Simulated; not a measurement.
All numbers below come from DFT PBE, scalar-relativistic, plane waves, PAW. All cells share a 420 eV cutoff and Γ-centred k meshes spaced at most about 0.3 Å⁻¹ (about 0.25 or finer for metals, 2π included). No spin polarisation.

All energies are static (0 K, no zero-point motion).

Task: Order these relaxed structures of BeOs3 by energy, lowest first, with the energy over the lowest of them.
A.

```
CELL_PARAMETERS angstrom
3.76860 0.00000 0.00000
0.00000 3.76860 0.00000
0.00000 0.00000 3.76860
ATOMIC_POSITIONS crystal
Be 0.00000 0.00000 0.00000
Os 0.00000 0.50000 0.50000
Os 0.50000 0.00000 0.50000
Os 0.50000 0.50000 0.00000
```

B.

```
CELL_PARAMETERS angstrom
2.72298 0.00000 0.00000
-1.36149 2.35817 0.00000
0.00000 0.00000 8.19640
ATOMIC_POSITIONS crystal
Be 0.00000 0.00000 0.00000
Os 0.66667 0.33333 0.76558
Os 0.33333 0.66667 0.23442
Os 0.00000 0.00000 0.50000
```

C.

```
CELL_PARAMETERS angstrom
4.76922 0.00000 0.00000
0.00000 4.76922 0.00000
0.00000 0.00000 4.76922
ATOMIC_POSITIONS crystal
Be 0.00000 0.00000 0.00000
Be 0.50000 0.50000 0.50000
Os 0.00000 0.50000 0.25000
Os 0.00000 0.50000 0.75000
Os 0.25000 0.00000 0.50000
Os 0.75000 0.00000 0.50000
Os 0.50000 0.75000 0.00000
Os 0.50000 0.25000 0.00000
```

Result: B (0 meV/atom), A (311 meV/atom), C (428 meV/atom). Forms: B P-3m1; A Cu3Au (L1_2) type, Pm-3m; C A15 type, Pm-3n. Counting all near atoms (those within 1.25 times the shortest distance at each site; a plus sign parts nearer from farther groups): B has Be 12, Os 12; A has Be 12, Os 12; C has Be 12, Os 2+12. All come from invented guesses. Even the lowest of the cells shown lies +0.13 eV/atom against the elements.

Spin–orbit coupling, which can matter for Os, is left out. Cells relaxed within their symmetry can be saddle points. Some structure types and database cells were kept out of the candidates from the start, so a known form may be missing.
